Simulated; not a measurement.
Method: DFT PBE, scalar-relativistic, plane waves, PAW. Settings: cutoff 420 eV, Γ-centred meshes spaced at most about 0.3 Å⁻¹ (2π included), Gaussian smearing. No spin polarisation in the final relaxations.

All energies are static (0 K, no zero-point motion).

Two forms of Mg2ZnO3 were relaxed alike.

A.

Space group I4/mmm (No. 139). a = 3.030 Å, b = 3.030 Å, c = 12.826 Å, α = 90.00°, β = 90.00°, γ = 90.00°
```csv
atom,site,symmetry,x,y,z
Mg,4e,4mm,0.5000,0.5000,0.1656
Zn,2a,4/mmm,0.0000,0.0000,0.0000
O,4e,4mm,0.0000,0.0000,0.1683
O,2b,4/mmm,0.5000,0.5000,0.0000
```

B.

Space group P3m1 (No. 156). a = 3.266 Å, b = 3.266 Å, c = 7.962 Å, α = 90.00°, β = 90.00°, γ = 120.00°
| atom | site | symmetry | x | y | z |
| --- | --- | --- | --- | --- | --- |
| Mg | 1c | 3m. | 0.6667 | 0.3333 | 0.3348 |
| Mg | 1b | 3m. | 0.3333 | 0.6667 | 0.6688 |
| Zn | 1a | 3m. | 0.0000 | 0.0000 | 0.9975 |
| O | 1c | 3m. | 0.6667 | 0.3333 | 0.0844 |
| O | 1b | 3m. | 0.3333 | 0.6667 | 0.4176 |
| O | 1a | 3m. | 0.0000 | 0.0000 | 0.7469 |

Question: Which form is favoured at zero pressure, and by what margin per atom?

Answer: A is lower, by 15 meV/atom. A has Mg and Zn ordered on rock salt sites, space group I4/mmm (No. 139), 9.8 Å³/atom and a gap of 2.26 eV on its mesh; B has Mg and Zn ordered on zinc blende sites, space group P3m1 (No. 156), 12.3 Å³/atom and a gap of 1.91 eV. Counting O atoms around Mg and Zn (those within 1.25 times the shortest such distance or 1.15 times the sum of covalent radii), A has Mg 6, Zn 6 and B has Mg 4, Zn 4. The denser one is the lower, and pressure would at first widen the difference. In A, around Mg lie 6 O at 2.12–2.14 Å; Zn is surrounded by 6 O at 2.14–2.16 Å; O on a site of symmetry 4mm is surrounded by 5 Mg at 2.13–2.14 Å and 1 Zn at 2.16 Å; 1 more site not described. In B, Mg on its first site is surrounded by 4 O at 1.99–2.00 Å; around Zn lie 4 O at 2.00–2.01 Å; around O on its first site lie 1 Mg at 1.99 Å and 3 Zn at 2.01 Å; 3 more sites not described. Both come from invented guesses.

Kohn–Sham gaps at this level usually fall short of measured ones. With atoms moved at random, I4/mmm came back. Other cells relaxed within their symmetry can be saddle points.

Of two of the runs behind this (PBE cell relaxation; inputs of 6 atoms), the shorter took 18 s of wall time and the longer 47 s, on one thread of Intel Xeon 6975P-C (Granite Rapids). Launch command: `dft run input.yaml --threads 1 --pin off --max-ram 2560MiB --backend cpu --events-out ev --progress --plain --runs-dir out`. The hosts were shared, and the program was a development build.
